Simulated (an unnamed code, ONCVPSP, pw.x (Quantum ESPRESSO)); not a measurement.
From atom to crystal: ONCV potential for germanium (Ge)

ONCVPSP 4.0.1.1 (patched build) input, shortened (lines: element, Z, core and valence counts, functional; n l f; lmax; l rc ep ncon nbas qcut; lloc lpopt rc5 dvloc0; l nproj debl; icmod fcfact rcfact), LDA (Perdew-Wang 92), scalar-relativistic:

```
  Ge 32.00    6    2  -001012      upf
    1    0    2.00
    2    0    2.00
    2    1    6.00
    3    0    2.00
    3    1    6.00
    3    2   10.00
    4    0    1.50
    4    1    2.50
    2
    0    1.85    0.00    4    7    4.30
    1    2.25    0.00    4    8    3.90
    2    2.25    0.03    5    9    4.60
    0    5    1.85    0.00
    0    0    3.40
    1    1    1.10
    2    2    3.70
    3    4.50    1.25
```

Atomic tests: cutoffs needed: 8.6 Ha and 25 Ha (the cutoffs (Ha) at which the residual kinetic energy of the hardest occupied pseudo-wave falls to 1 and 0.1 mHa per electron) The cutoffs count occupied waves only; projector 2 of the d channel, the hardest unoccupied one, needs 74 Ha at the loose tolerance.; ghost test: no bound ghost flagged; GHOST(+) flags only above 600 eV; largest excitation error: -4.8 meV (all-electron minus pseudo) for 4s2 4p0, out of 4 test configurations.

Crystal test: diamond Ge in pw.x 7.5, no spin, 8³ k-points, Fermi–Dirac smearing 0.01 Ry, cutoffs 60/240 Ry. The reference is all-electron LAPW (unnamed code) with the same functional, mesh and smearing; V0 and B0 come from Birch–Murnaghan fits to the pressures at five volumes. Errors are pseudo minus all-electron; Δ is the rms difference of the E(V) curves that follow from these fits, minima aligned, over ±6 % about the mean V0. Mesh and smearing are coarse, so the numbers serve the comparison and aren't converged zero-temperature values; the lattice is a test structure that the element need not adopt.

All-electron: a0 = 5.625 Å (V0 = 22.24 Å³/atom), B0 = 69.8 GPa.

How far does the potential miss the all-electron equation of state?

mean pressure error (GPa): -0.69; a0 (Å): 5.606; a0 error (%): -0.33; B0 error (%): +3.3; Δ (meV/atom): 3.4.

```tsv
V (Å³/atom)	P all-electron (GPa)	P pseudo (GPa)
21.111	4.14	3.39
21.666	1.94	1.23
22.222	0.06	-0.63
22.778	-1.56	-2.22
23.333	-2.98	-3.62
```

At the middle volume, how do free energy and pressure move when the wave cutoff is lowered (ecutrho kept at four times it)?

```
cutoff (Ry)  shift of F (meV/atom)  shift of P (GPa)
         27                  +17.5             +0.04
         36                   +8.6             +0.10
         48                   +4.8             +0.11
```

The run at the middle volume (29 k-points, 9 iterations) took about 18 s on one core of a shared host (Neoverse-V1, 32 threads, 247 GiB, load 26).
